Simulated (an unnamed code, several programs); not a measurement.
SrCaTe2, ordered on the rocksalt lattice (R-3m) with 4 atoms a cell, relaxed with PBE in the unnamed code (plane waves, PAW): space group R-3m (No. 166), trigonal; conventional cell a = 4.636 Å, c = 22.713 Å, 35.23 Å³ an atom. Sr has 6 Te at 3.34 Å; Ca has 6 Te at 3.22 Å; Te has 3 Ca at 3.22 Å and 3 Sr at 3.34 Å. The cell was then scaled with its shape and fractional coordinates held, which makes it stiffer than a relaxed compression. Spin-unpolarised throughout. Whether this structure exists isn't addressed.

```tsv
V (Å³/atom)	E (meV/atom)
33.115	15.26
35.229	0.00
36.285	3.28
37.342	12.45
```

Q: Pass a cubic E = c₀ + c₁u + c₂u² + c₃u³, with u = V − 35.493 Å³, through these points.

A: c₀ = 0.21, c₁ = +1.602, c₂ = 2.985, c₃ = -0.1470 (meV and Å³).

Q: Where is the minimum, and what bulk modulus follows?

A: dE/du = 0 at u = -0.263, so V₀ = 35.23 Å³. B = V₀ d²E/dV² = 35.23 × (2c₂ + 6c₃u) = 35.23 × 6.202 = 219 meV/Å³, and 1 meV/Å³ is 0.16022 GPa: 35 GPa. A third-order Birch-Murnaghan fit to all five points gives 35.23 Å³ and 35 GPa.

Q: Predict the energy and the pressure at the withheld volume, 34.172 Å³.

A: With u = -1.321: E ≈ 3.64 meV and P = −dE/dV ≈ +1.13 GPa. The run gives 3.61 meV and, from its stress, +1.12 GPa.

Time and hardware: 5 of the runs behind this (PBE single point; inputs of 4 atoms) took 4.6 to 5.3 s of wall time each (median 5 s), on 2 threads of Arm Neoverse V1. Launch command: `dft run input.yaml --threads 2 --pin off --max-ram 2764MiB --backend cpu --events-out ev --progress --plain --runs-dir out`. The hosts were shared, so the times are rough. The unnamed code was a development build.
